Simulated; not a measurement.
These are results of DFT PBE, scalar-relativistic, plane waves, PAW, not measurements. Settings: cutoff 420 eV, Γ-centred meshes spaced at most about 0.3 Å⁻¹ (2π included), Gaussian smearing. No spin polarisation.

Temperature and zero-point effects are left out.

Compare these two cells of Cd₂SeS, each relaxed at this level.

A.

```cif
data_structure
_symmetry_space_group_name_H-M 'R3m:H'
_symmetry_Int_Tables_number 160
_cell_length_a 4.3290
_cell_length_b 4.3290
_cell_length_c 24.9184
_cell_angle_alpha 90.000
_cell_angle_beta 90.000
_cell_angle_gamma 120.000
_cell_volume 404.41
loop_
_atom_site_label
_atom_site_type_symbol
_atom_site_symmetry_multiplicity
_atom_site_Wyckoff_symbol
_atom_site_fract_x
_atom_site_fract_y
_atom_site_fract_z
_atom_site_occupancy
Cd1 Cd 3 a 0.00000 0.00000 0.10662 1
Cd2 Cd 3 a 0.33333 0.66667 0.00542 1
Se1 Se 3 a 0.33333 0.66667 0.13183 1
S1 S 3 a 0.33333 0.66667 0.32151 1
```

B.

```cif
data_structure
_symmetry_space_group_name_H-M 'P3m1'
_symmetry_Int_Tables_number 156
_cell_length_a 4.2868
_cell_length_b 4.2868
_cell_length_c 6.9985
_cell_angle_alpha 90.000
_cell_angle_beta 90.000
_cell_angle_gamma 120.000
_cell_volume 111.38
loop_
_atom_site_label
_atom_site_type_symbol
_atom_site_symmetry_multiplicity
_atom_site_Wyckoff_symbol
_atom_site_fract_x
_atom_site_fract_y
_atom_site_fract_z
_atom_site_occupancy
Cd1 Cd 1 a 0.00000 0.00000 0.48915 1
Cd2 Cd 1 b 0.33333 0.66667 0.01046 1
Se1 Se 1 b 0.33333 0.66667 0.62637 1
S1 S 1 a 0.00000 0.00000 0.12202 1
```

Question: Which is lower in energy, and by how much?

Answer: B is lower, by 216 meV/atom. A has space group R3m (No. 160), 33.7 Å³/atom and a gap of 1.25 eV on its mesh; B has Se and S ordered on wurtzite sites, space group P3m1 (No. 156), 27.8 Å³/atom and a gap of 0.68 eV. Counting S or Se atoms around Cd (for each partner element, those within 1.25 times its shortest distance or 1.15 times the sum of covalent radii, where it is the nearest in units of that sum or under 1.3; a plus sign parts groups by distance over the sum of covalent radii; a slash parts the counts of unlike sites), A has Cd 3/3+1 and B has Cd 4. Origin: A, invented; B, reached from a Materials Project cell. Shaken at random and relaxed again, A came back. Shaken at random and relaxed again, B came back. Checks on B: no imaginary mode on a 2×2×1 q mesh.

No dispersion correction is applied, so the spacing and binding between layers, chains or molecules are poorly described (R3m), and this can change margins and order among such cells. Kohn–Sham gaps at this level usually fall short of measured ones.
